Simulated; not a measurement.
A relaxed cell of Tl2SiI2 is given with its symmetry left out. The cell was found from a structure generator's guess, not taken from experiment.

Level of theory: DFT PBE, scalar-relativistic, plane waves, PAW. Cutoff 420 eV, Γ-centred mesh, Gaussian smearing, no spin polarisation.

```
Tl Si I
1.0
     5.84637    0.00000    0.00000
    -2.92318    5.06310    0.00000
     0.00000    0.00000    6.69737
Tl Si I
2 1 2
Cartesian
  0.0000 3.3754 3.3487
  2.9232 1.6877 3.3487
  0.0000 0.0000 0.0000
  0.0000 3.3754 0.0000
  2.9232 1.6877 0.0000
```

Energies over the elements count from the elements' standard structures at the same level, with no fitted energy shifts.

Q: What space group does it have?

A: P6/mmm (No. 191). Conventional cell: a = 5.846 Å, c = 6.697 Å. Tl has 2 I at 3.35 Å and 3 Tl at 3.38 Å; Si has 6 I at 3.38 Å; I has 2 Tl at 3.35 Å, 3 I at 3.38 Å and 3 Si at 3.38 Å.

Q: How far does it lie from the elements in energy?

A: +0.43 eV/atom. It can't be a ground state, since the elements alone are lower.

Q: Is it a metal?

A: Yes, bands cross the Fermi level on the 6×6×6 mesh.

The last run used a 6×6×6 mesh for its 5-atom cell and Gaussian smearing of 0.10 eV. Spin–orbit coupling, which can matter for I and Tl, is left out. The reference form of I is held partly by dispersion forces, which this level lacks. Symmetry constrained the relaxation, so the result can be a saddle point. Another cell of Tl2SiI2 relaxed alike, in I4/mmm, lies 0.40 eV/atom lower, so this cell isn't the stable form at this level.

Wall times with 5 atoms in the input, where recorded: PBE single point, 4.9 s; PBE cell relaxation (3 runs), 51 s to 12 min each. They ran on one thread of Arm Neoverse V1. Launch command: `dft run input.yaml --threads 1 --pin off --max-ram 2560MiB --backend cpu --events-out ev --progress --plain --runs-dir out`. The times give a sense of scale, and aren't a controlled comparison. The hosts were shared, so the times are rough. The program was a development build.
